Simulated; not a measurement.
**Two states of KRb₂VF₆**

```
Rb K F V
1.0
     6.28689    0.00000    0.00000
     3.11354    5.46509    0.00000
     0.00000    0.00000   13.68051
Rb K F V
2 1 6 1
Cartesian
  4.4705 2.6288 3.1439
  7.3778 4.1706 0.5882
  7.4755 4.1615 4.4500
  7.3723 2.3846 2.8995
  5.5783 5.3310 2.8135
  4.2343 4.4351 1.0661
  6.0781 1.2392 0.9120
  2.4732 1.7724 0.6801
  6.0627 0.0134 3.2928
  1.2392 0.6897 1.8753
```

Level: PBE; 420 eV; 4×4×1 (shifted by 0.5, 0.5, 0 steps) mesh; cold occupations (width 0.0579 eV); the program, fixed geometry.

State A: V10 up (collinear spin). State B: no moments (no spin polarisation).

Problem. Which state is lower, and how do they differ?

Solution. State A is lower by 87.8 meV an atom at zero smearing; in free energy at this smearing B lies +86.5 meV an atom from A.

| state | free energy (meV/atom) | largest moment in a small sphere (μB) | net moment (μB/cell) | gap on mesh (eV) | pressure (GPa) | largest force (eV/Å) |
| --- | --- | --- | --- | --- | --- | --- |
| A | 0.0 | 1.22 | 1.73 | metal | 0.5 | 4.01 |
| B | 86.5 | 0.00 | 0.00 | metal | 0.3 | 3.55 |

Origin: a slab in vacuum, so it need not be a known compound. Caveats: the exchange-correlation potential is rough where the density is thin; semilocal functionals often miss the gap of such magnets; atoms or cell far from equilibrium; stress is the mean over slab and vacuum; correlation that this level lacks may open a gap in such a compound.

Of two timed runs behind this (inputs of 10 atoms), the shorter took 65 s of wall time and the longer 98 s, on 2 threads (processor not recorded). The program was a development build.
